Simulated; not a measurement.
Method: DFT PBE, scalar-relativistic, plane waves, PAW. Settings: cutoff 420 eV, Γ-centred meshes spaced at most about 0.3 Å⁻¹, and about 0.25 Å⁻¹ or finer for metals (2π included), Gaussian smearing. No spin polarisation.

All energies are static (0 K, no zero-point motion).

Compare these two cells of Na3Nb2O, each relaxed at this level.

A.

Space group P-3m1 (No. 164). a = 2.908 Å, b = 2.908 Å, c = 15.423 Å, α = 90.00°, β = 90.00°, γ = 120.00°
```tsv
atom	site	symmetry	x	y	z
Na	2d	3m.	0.3333	0.6667	0.0918
Na	1b	-3m.	0.0000	0.0000	0.5000
Nb	2d	3m.	0.3333	0.6667	0.6953
O	1a	-3m.	0.0000	0.0000	0.0000
```

B.

Space group P4/mmm (No. 123). a = 2.720 Å, b = 2.720 Å, c = 14.965 Å, α = 90.00°, β = 90.00°, γ = 90.00°
```json
{"atom": "Na", "site": "2g", "symmetry": "4mm", "x": "0.0000", "y": "0.0000", "z": "0.9124"}
{"atom": "Na", "site": "1b", "symmetry": "4/mmm", "x": "0.0000", "y": "0.0000", "z": "0.5000"}
{"atom": "Nb", "site": "2h", "symmetry": "4mm", "x": "0.5000", "y": "0.5000", "z": "0.3028"}
{"atom": "O", "site": "1c", "symmetry": "4/mmm", "x": "0.5000", "y": "0.5000", "z": "0.0000"}
```

Question: Which is lower in energy, and by how much?

Answer: They are level within the accuracy (1 meV/atom apart, with A the lower in these runs). A has space group P-3m1 (No. 164), 18.8 Å³/atom and no gap on its mesh; B has space group P4/mmm (No. 123), 18.5 Å³/atom and no gap. Counting Na or Nb atoms around O (for each partner element, those within 1.25 times its shortest distance or 1.15 times the sum of covalent radii, where it is the nearest in units of that sum or under 1.3), A has O 6 and B has O 8. Even the lower one lies +0.19 eV/atom against the reference forms of the elements (uncorrected), so neither is stable at this level. Both come from invented guesses. The lowest form computed isn't among them: it has space group Cmmm (No. 65), 20.5 Å³/atom and lies 48 meV/atom below the best shown.

The k mesh leaves some 4 meV/atom of noise in the energy of each metallic cell. A magnetic state wasn't ruled out in cells without spin, among them P-3m1, P4/mmm. Cells relaxed within their symmetry can be saddle points. Some candidate types were left out of the draw beforehand, so a known form may be missing.
